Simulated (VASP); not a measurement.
CdO in VASP 6.6.1, single-point calculation

INCAR

```
GGA = PS
LWAVE = .FALSE.
ENCUT = 520
ISIF = 2
PREC = Accurate
LASPH = .TRUE.
NSW = 0
LREAL = .FALSE.
SIGMA = 0.3
NELECT = 17
NELM = 56
EDIFF = 1E-7
ISMEAR = 2
IMIX = 1
IBRION = -1
AMIX = 0.2
NBANDS = 16
LCHARG = .FALSE.
```

KPOINTS

```
KPOINTS created by Atomic Simulation Environment
0
Gamma
8 8 8
0 0 0
```

POSCAR

```
Cd O
 1.0000000000000000
    -0.0000000000000000    2.5357177757246845    2.5357177757246845
     2.5357177757246845    0.0000000000000000    2.5357177757246845
     2.5357177757246845    2.5357177757246845    0.0000000000000000
 Cd  O
   1   1
Cartesian
  0.0000000000000000  0.0000000000000000 -0.0000000000000000
  1.2678588878623422  1.2678588878623422  1.2678588878623422
```

The recommended PBE PAW datasets give the neutral cell 18 valence electrons.

Command

```
mpirun -np 1 vasp_std
```

OSZICAR

```
N       E                     dE             d eps       ncg     rms          rms(c)
DAV:   1     0.102847813991E+03    0.10285E+03   -0.89949E+03  1016   0.101E+03
DAV:   2    -0.457198158274E+01   -0.10742E+03   -0.97239E+02  1056   0.258E+02
DAV:   3    -0.796467235013E+01   -0.33927E+01   -0.33647E+01  1080   0.504E+01
DAV:   4    -0.797451483994E+01   -0.98425E-02   -0.98420E-02  1184   0.270E+00
DAV:   5    -0.797455277742E+01   -0.37937E-04   -0.37937E-04  1112   0.147E-01    0.764E+00
DAV:   6    -0.745041368136E+01    0.52414E+00   -0.98125E-01  1352   0.162E+01    0.675E+00
DAV:   7    -0.746449460999E+01   -0.14081E-01   -0.13113E-01  1080   0.415E+00    0.601E+00
DAV:   8    -0.749580502947E+01   -0.31310E-01   -0.16302E-02  1048   0.132E+00    0.495E+00
DAV:   9    -0.752133462570E+01   -0.25530E-01   -0.35016E-03  1048   0.616E-01    0.399E+00
DAV:  10    -0.754039868694E+01   -0.19064E-01   -0.17677E-03  1056   0.418E-01    0.319E+00
...
DAV:  35    -0.758522877335E+01   -0.15783E-05   -0.99209E-08   880   0.253E-03    0.671E-03
DAV:  36    -0.758522986571E+01   -0.10924E-05   -0.70530E-08   808   0.213E-03    0.532E-03
DAV:  37    -0.758523062253E+01   -0.75682E-06   -0.48996E-08   832   0.177E-03    0.425E-03
DAV:  38    -0.758523114813E+01   -0.52560E-06   -0.34290E-08   816   0.146E-03    0.341E-03
DAV:  39    -0.758523151289E+01   -0.36476E-06   -0.24204E-08   792   0.122E-03    0.275E-03
DAV:  40    -0.758523176674E+01   -0.25385E-06   -0.17139E-08   784   0.101E-03    0.224E-03
DAV:  41    -0.758523194342E+01   -0.17667E-06   -0.12162E-08   720   0.847E-04    0.183E-03
DAV:  42    -0.758523206623E+01   -0.12282E-06   -0.86431E-09   680   0.707E-04    0.150E-03
DAV:  43    -0.758523215181E+01   -0.85581E-07   -0.61484E-09   536   0.592E-04
   1 F= -.75852322E+01 E0= -.75844653E+01  d E =-.306745E-02
```

From OUTCAR

```
k-points           NKPTS =     29   k-points in BZ     NKDIM =     29   number of bands    NBANDS=     16

   NELECT =      17.0000    total number of electrons

   dimension x,y,z NGX =    28 NGY =   28 NGZ =   28
   dimension x,y,z NGXF=    56 NGYF=   56 NGZF=   56

  energy-cutoff  :      520.00
  volume of cell :       32.61
      direct lattice vectors                 reciprocal lattice vectors
     0.000000000  2.535717776  2.535717776    -0.197182827  0.197182827  0.197182827
     2.535717776  0.000000000  2.535717776     0.197182827 -0.197182827  0.197182827
     2.535717776  2.535717776  0.000000000     0.197182827  0.197182827 -0.197182827

 k-points in reciprocal lattice and weights: KPOINTS created by Atomic Simulation Env
   0.00000000  0.00000000  0.00000000       0.002
   0.12500000  0.00000000  0.00000000       0.016
   0.25000000  0.00000000  0.00000000       0.016
   0.37500000  0.00000000  0.00000000       0.016
   0.50000000  0.00000000  0.00000000       0.008
   0.12500000  0.12500000  0.00000000       0.012
   0.25000000  0.12500000  0.00000000       0.047
   0.37500000  0.12500000  0.00000000       0.047
   ...

 E-fermi :  -1.5988

 k-point     1 :       0.0000    0.0000    0.0000
  band No.  band energies     occupation
      1     -17.7893      2.00000
      2      -7.2294      2.00000
      3      -7.2294      2.00000
      4      -7.2294      2.00000
      5      -6.1620      2.00000
      6      -6.1620      2.00000
      7      -0.9581      0.00921
      8      -0.9581      0.00921
      9      -0.9581      0.00921
     10       0.3546      0.00000
     11      12.8886      0.00000
     12      12.8886      0.00000
     13      12.8886      0.00000
     14      18.6613      0.00000
     15      18.8874      0.00000
     16      18.8874      0.00000

 k-point     2 :       0.1250    0.0000    0.0000
  band No.  band energies     occupation
      1     -17.7573      2.00000
      2      -7.1827      2.00000
      3      -7.1827      2.00000
      4      -7.1615      2.00000
      5      -6.1664      2.00000
      6      -6.1664      2.00000
      7      -1.5903      0.94014
      8      -1.0388      0.00804
      9      -1.0388      0.00804
     10       1.0615      0.00000
     11      11.6154      0.00000
     12      12.9486      0.00000
     13      12.9486      0.00000
     14      17.6313      0.00000
     15      18.2774      0.00000
     16      18.2774      0.00000

 k-point     3 :       0.2500    0.0000    0.0000
  band No.  band energies     occupation
      1     -17.6812      2.00000
      2      -7.0811      2.00000
      3      -7.0811      2.00000
      4      -6.9055      2.00000
      5      -6.1563      2.00000
      6      -6.1563      2.00000
      7      -2.6793      1.99998
      8      -1.2417     -0.07731
      9      -1.2417     -0.07731
     10       2.3476      0.00000
     11       9.5091      0.00000
     12      12.9559      0.00000
     13      12.9559      0.00000
     14      16.6258      0.00000
     15      17.9373      0.00000
     16      17.9373      0.00000

 ...

  Total       -7.1644430     -7.1644430     -7.1644430      0.0000000     -0.0000000      0.0000000
  in kB     -352.0142730   -352.0142730   -352.0142730      0.0000000     -0.0000000      0.0000000
  external PRESSURE =    -352.0142730 kB  Pullay stress =       0.0000000 kB

 POSITION                                       TOTAL-FORCE (eV/Angst)
 -----------------------------------------------------------------------------------
      0.00000      0.00000      0.00000         0.000000     -0.000000     -0.000000
      1.26786      1.26786      1.26786        -0.000000      0.000000      0.000000
 -----------------------------------------------------------------------------------
    total drift:                               -0.000000     -0.000000     -0.000000

  FREE ENERGIE OF THE ION-ELECTRON SYSTEM (eV)
  ---------------------------------------------------
  free  energy   TOTEN  =        -7.5852321518 eV

  energy  without entropy=       -7.5821646982  energy(sigma->0) =       -7.58446529
```

It converged. Results: pressure -35.2 GPa.

The cell is charged and sits in a uniform background.

On sound settings PBEsol gives a gap of 0.00 eV on its mesh and a pressure of 0.1 GPa for the intended cell.

The run took about 42 s on one core of a shared host (Intel Xeon Platinum 8488C) and held 0.16 GiB at most.
